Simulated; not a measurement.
An added Cu started as a split pair with an As atom in zincblende GaAs, 65 atoms, charge 0

These are results of DFT, PBEsol, PAW, plane waves, not measurements.

Command:

```sh
dft run in.yaml --threads 8 --pin off --max-ram 118750MiB --runs-dir r --events-out ev --progress --plain --backend cuda --devices 0, --max-vram 170GiB
```

The input less its lattice and atoms (starting moments on atoms near the defect: 1 μB in all):

```yaml
crystal:
  symmetry: { detect: false }
kpoints:
  mp_grid: { grid: [1, 1, 1], shift: [0.25, 0.25, 0.25] }
hamiltonian:
  xc: pbesol
magnetization:
  spin_polarized: true
scf:
  occupations: { method: fermi_dirac, width: 0.01 }
relax:
  f_tol: 0.03
  max_steps: 80
  escape_saddle: false
  adjacent_minimum: "off"
output:
  forces: true
  eigenvalues: true
  populations: true
```

Start:

```xyz
65
Lattice="11.3200 0.0000 0.0000 0.0000 11.3200 0.0000 0.0000 0.0000 11.3200" Properties=species:S:1:pos:R:3 pbc="T T T"
Ga    0.0310   11.2907   11.2944
Ga    0.0148   11.3084    5.6486
Ga   11.3119    5.6657   11.3130
Ga    0.0269    5.6800    5.6492
Ga    5.6401    0.0191   11.3138
Ga    5.6625    0.0100    5.6692
Ga    5.6970    5.6897   11.3138
Ga    5.6328    5.6647    5.6804
Ga    2.8314    2.7820   11.2978
Ga    2.8145    2.8094    5.6386
Ga    2.8284    8.5019    0.0333
Ga    2.8256    8.4852    5.6411
Ga    8.4570    2.8187    0.0230
Ga    8.4658    2.8231    5.6812
Ga    8.4988    8.5021    0.0258
Ga    8.4920    8.5084    5.6564
Ga    2.8226    0.0450    2.8123
Ga    2.8054   11.2940    8.4713
Ga    2.8409    5.6535    2.7961
Ga    2.8463    5.6676    8.4940
Ga    8.5185    0.0343    2.7963
Ga    8.5429   11.3113    8.4983
Ga    8.5177    5.6431    2.8446
Ga    8.4556    5.6613    8.5155
Ga    0.0150    2.8475    2.8472
Ga   11.2998    2.8373    8.5059
Ga   11.2705    8.4825    2.8097
Ga    0.0187    8.5173    8.4617
Ga    5.6407    2.8393    2.8076
Ga    5.6324    2.8333    8.4503
Ga    5.6542    8.4787    2.8128
Ga    5.6594    8.4949    8.4984
As    1.4317    1.4223    1.4284
As    1.4288    1.4156    7.0832
As    1.3944    7.0805    1.4378
As    1.4128    7.0405    7.0502
As    7.0732    1.4401    1.4143
As    7.0934    1.4146    7.0810
As    7.0728    7.0675    1.4570
As    6.0942    6.1041    7.0676
As    4.2734    4.2438    1.3997
As    4.2339    4.2716    7.1053
As    4.2570    9.8976    1.4289
As    4.2427    9.9172    7.0937
As    9.9032    4.2056    1.4264
As    9.9308    4.2108    7.0825
As    9.8971    9.9199    1.4215
As    9.9157    9.9539    7.0570
As    4.2150    1.4164    4.2293
As    4.2263    1.4187    9.9114
As    4.2589    7.0770    4.2264
As    4.2741    7.0592    9.9023
As    9.9041    1.3803    4.2300
As    9.8487    1.3955    9.8839
As    9.9064    7.0605    4.2190
As    9.8849    7.0503    9.9020
As    1.4010    4.2451    4.2827
As    1.4273    4.2619    9.9248
As    1.4082    9.9217    4.2244
As    1.3726    9.9235    9.9249
As    7.0915    4.2262    4.2040
As    7.1126    4.2252    9.9470
As    7.0667    9.8973    4.2295
As    7.0733    9.9142    9.9325
Cu    8.0443    8.0419    7.0695
```

Steps:

```tsv
step	energy less the first (eV)	largest force component (eV/Å)
start	0.000	47.583
1	-15.622	11.700
2	-19.393	4.099
3	-20.524	1.312
4	-20.880	0.605
5	-21.160	0.522
6	-21.416	0.479
7	-21.665	0.504
8	-21.834	0.317
9	-21.901	0.107
10	-21.908	0.041
11	-21.909	0.050
12	-21.910	0.007
```

A structure on the way, about -19.39 eV from the start:

```
Ga As Cu
1.0
    11.32000    0.00000    0.00000
     0.00000   11.32000    0.00000
     0.00000    0.00000   11.32000
Ga As Cu
32 32 1
Direct
  0.00134 0.99898 0.99848
  0.00148 0.99991 0.49854
  0.99919 0.49988 0.99964
  0.00137 0.50083 0.49970
  0.49855 0.00097 0.99955
  0.50024 0.00082 0.50041
  0.50242 0.50145 0.99942
  0.49516 0.49614 0.48222
  0.25013 0.24761 0.99874
  0.24817 0.24792 0.49889
  0.24939 0.75020 0.00260
  0.24986 0.74992 0.49891
  0.74806 0.24848 0.00208
  0.74892 0.24950 0.50136
  0.75036 0.75045 0.00156
  0.75232 0.75388 0.48396
  0.24956 0.00219 0.24884
  0.24848 0.99842 0.74922
  0.25004 0.49920 0.24723
  0.25080 0.50066 0.75122
  0.75125 0.00237 0.24748
  0.75272 0.99984 0.75073
  0.75172 0.49836 0.24989
  0.74692 0.49752 0.75064
  0.00074 0.25084 0.25128
  0.99881 0.25063 0.75137
  0.99757 0.74983 0.24817
  0.00107 0.75113 0.74852
  0.49852 0.25027 0.24798
  0.49886 0.25034 0.74868
  0.49991 0.74954 0.24830
  0.49844 0.74913 0.75015
  0.12531 0.12558 0.12527
  0.12485 0.12481 0.62642
  0.12325 0.62512 0.12583
  0.12535 0.62376 0.62402
  0.62403 0.12548 0.12504
  0.62557 0.12471 0.62577
  0.62558 0.62445 0.12696
  0.55371 0.55444 0.65008
  0.37608 0.37506 0.12299
  0.37283 0.37482 0.62545
  0.37545 0.87537 0.12564
  0.37502 0.87556 0.62531
  0.87549 0.37279 0.12504
  0.87622 0.37428 0.62473
  0.87480 0.87607 0.12471
  0.87541 0.87674 0.62452
  0.37400 0.12520 0.37412
  0.37392 0.12458 0.87444
  0.37393 0.62600 0.37134
  0.37470 0.62575 0.87719
  0.87470 0.12365 0.37459
  0.87284 0.12437 0.87504
  0.87671 0.62371 0.37217
  0.87294 0.62459 0.87337
  0.12496 0.37544 0.37625
  0.12544 0.37568 0.87617
  0.12461 0.87512 0.37338
  0.12367 0.87509 0.87599
  0.62644 0.37224 0.37108
  0.62693 0.37244 0.87844
  0.62395 0.87713 0.37145
  0.62545 0.87469 0.87522
  0.70379 0.70348 0.64635
```

End:

```
Ga As Cu
1.0
    11.32000    0.00000    0.00000
     0.00000   11.32000    0.00000
     0.00000    0.00000   11.32000
Ga As Cu
32 32 1
Cartesian
  11.3030 11.3038 11.3028
  0.0221 0.0231 5.5802
  0.0211 5.5836 0.0202
  11.3026 5.6298 5.6297
  5.5826 0.0221 0.0202
  5.6288 11.3034 5.6297
  5.6291 5.6300 11.3023
  5.5814 5.5824 5.5803
  2.8056 2.8064 11.2958
  2.8041 2.8049 5.6347
  2.8053 8.4683 11.2949
  2.8072 8.4693 5.6444
  8.4675 2.8063 11.2949
  8.4682 2.8079 5.6444
  8.4675 8.4687 0.0007
  8.4662 8.4671 5.6095
  2.8062 11.2957 2.8049
  2.8052 11.2955 8.4673
  2.8028 5.6350 2.8032
  2.8068 5.6446 8.4687
  8.4674 11.2952 2.8061
  8.4684 11.3189 8.4683
  8.4684 5.6441 2.8075
  8.4644 5.6107 8.4655
  11.2950 2.8070 2.8048
  11.2946 2.8060 8.4673
  11.2944 8.4684 2.8061
  11.3183 8.4694 8.4681
  5.6343 2.8036 2.8032
  5.6437 2.8076 8.4687
  5.6432 8.4694 2.8075
  5.6102 8.4653 8.4655
  1.3964 1.3973 1.3967
  1.3992 1.4002 7.0632
  1.3987 7.0650 1.3996
  1.3904 7.0478 7.0473
  7.0641 1.3996 1.3994
  7.0468 1.3911 7.0473
  7.0461 7.0471 1.3918
  7.0202 7.0210 7.0196
  4.2200 4.2209 1.3971
  4.2159 4.2168 7.0659
  4.2179 9.8773 1.4044
  4.2226 9.8935 7.0501
  9.8764 4.2189 1.4045
  9.8927 4.2234 7.0499
  9.8905 9.8914 1.3952
  9.9172 9.9182 7.0251
  4.2196 1.3975 4.2203
  4.2169 1.4063 9.8762
  4.2145 7.0668 4.2148
  4.2222 7.0502 9.8931
  9.8762 1.4072 4.2169
  9.8902 1.3957 9.8902
  9.8933 7.0495 4.2228
  9.9140 7.0276 9.9164
  1.3966 4.2205 4.2203
  1.4054 4.2178 9.8762
  1.4062 9.8773 4.2171
  1.3950 9.8911 9.8902
  7.0657 4.2155 4.2149
  7.0491 4.2230 9.8931
  7.0486 9.8942 4.2228
  7.0265 9.9150 9.9164
  8.4610 8.4621 8.4535
```

Self-consistency was reached.

Time: 15 s of wall time on one NVIDIA GB200 with 8 processor threads, on a host shared with other runs; peak host memory 2.3 GiB.

Q: How much energy did the relaxation gain, and which atom moved most?

A: 21.91 eV in 12 steps, from a start with small random displacements (neighbours that lie too close to an added atom are first pushed off); atom 65 (Cu) moved 1.51 Å, the median atom 0.05 Å (drift of the whole cell removed).

The moment started at 1 μB and ended at 0.8 μB; no other spin state is shown. The one k point has no symmetry partners, which can distort the end along one axis.
